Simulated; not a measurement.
# Band edges against vacuum: clean (110) faces of zincblende crystals

Calculated with an electronic-structure code (density functional theory, PAW, plane waves); no spin–orbit coupling unless a column names it. Slabs of 1×1 cells at each crystal's own lattice, atoms relaxed with PBEsol, potentials by HSE06. The vacuum level is measured against the mean potential in the slab's middle, and the bulk valence top against the bulk's mean potential (dense mesh). Spin–orbit coupling would lift the valence tops of the crystals with As, Sb, Se, Te or I.

```csv
crystal,thickness (Å),vacuum above the mean potential (eV),bulk valence top above it (eV),bulk gap (eV),ionisation potential (eV),electron affinity (eV),slab's top filled level below vacuum (eV)
AgI,20.5,5.90,-0.34,2.49,6.24,3.75,6.25
AlN,23.2,9.59,2.62,4.55,?,?,6.44
AlP,17.4,8.61,2.34,2.28,6.27,3.99,6.26
BeS,15.4,9.37,2.27,4.04,7.10,3.06,7.13
CdTe,20.6,5.41,-0.27,1.62,5.68,4.06,5.71
CuI,18.9,6.87,1.40,2.76,5.47,2.71,5.48
GaN,23.9,10.21,3.60,3.00,6.61,3.61,6.46
HgS,18.7,8.07,2.03,0.40,6.04,5.64,6.04
MgSe,18.9,6.72,-0.25,3.64,6.97,3.33,6.93
```

**Question.** What are the ionisation potential and the electron affinity of AlN?

**Answer.** 9.59 − (2.62) = 6.97 eV, and less the gap 2.42 eV.

**Question.** In which slabs does the top filled level lie over 0.15 eV above the bulk valence top, and what does that mean?

**Answer.** AlN: a filled surface state probably lies in the gap there; margins under about 0.2 eV can be errors of the line-up.

The electron affinity varies far more across the set than the ionisation potential. The cation's s level is only part of the reason, since AlN and AlP share a cation and yet their affinities differ by about 1.6 eV. HgS has the largest affinity: its 5.64 eV reflects the relativistically stabilised Hg 6s shell, whereas BeS, with the same anion, reaches only 3.06 eV.

Anion electronegativity alone does not order the valence tops, since BeS lies deeper than both nitrides. Filled cation d shells probably account for part of the remainder: p–d repulsion raises the valence top, consistent with GaN lying above AlN and HgS above BeS. It is strongest in CuI, where the shallow Cu 3d shell mixes heavily with I 5p and gives the smallest ionisation potential, 5.47 eV.

In AlN the filled surface state is plausibly a nitrogen dangling bond, so electron emission could begin below the bulk ionisation potential. Adsorbates or another surface termination would change the surface dipole and could reorder closely spaced entries.

Run times: 18 timed runs behind this (HSE06 single point; inputs of 2 to 32 atoms) took 6.6 s to 4.3 min of wall time each (median 48 s), on 7 to 8 threads of Arm Neoverse V2 (where recorded), plus one NVIDIA GB200 or GB300 GPU for 12 of the runs. Launch command of the longest: `dft run in.yaml --threads 7 --pin off --max-ram 13300MiB --runs-dir r --events-out ev --progress --plain`. Some hosts were shared, and the program was a development build.
